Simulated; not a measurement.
Cu Kα1 powder pattern (kinematic, no thermal factors).
```csv
2θ (°),relative intensity
20.24,2
22.39,6
28.35,2
35.09,78
36.77,3
40.53,100
41.16,47
46.79,1
55.87,1
58.66,28
59.14,55
70.22,21
71.09,10
74.15,25
87.69,8
89.33,4
```

The pattern is computed from a structure relaxed with DFT PBE, scalar-relativistic, plane waves, PAW. No spin polarisation. Its elements are Al, N, Sc.

Problem. Give the structure.

Solution. Sc3AlN4.
Space group I4/mmm (No. 139). a = 4.448 Å, b = 4.448 Å, c = 8.766 Å, α = 90.00°, β = 90.00°, γ = 90.00°
```tsv
atom	site	symmetry	x	y	z
Sc	4d	-4m2	0.0000	0.5000	0.2500
Sc	2a	4/mmm	0.0000	0.0000	0.0000
Al	2b	4/mmm	0.5000	0.5000	0.0000
N	4c	mmm.	0.5000	0.0000	0.0000
N	4e	4mm	0.5000	0.5000	0.2396
```

A pattern alone doesn't exclude other cells with like lines; this is the one computed.

Another cell of Sc3AlN4 relaxed alike, in Cmmm, lies 18 meV/atom lower, so this cell isn't the stable form at this level.

It was reached by relaxing an invented guess, and it needn't be the stable form of this composition.

Wall time of the runs with 8 atoms in the input, where recorded: PBE cell relaxation (2 runs), 73 s to 1.8 min each; PBE single point, 3.4 min. They ran on one thread of Intel Xeon at 2.7 GHz. Each time covers all that its run computed. The hosts were shared, and the program was a development build.
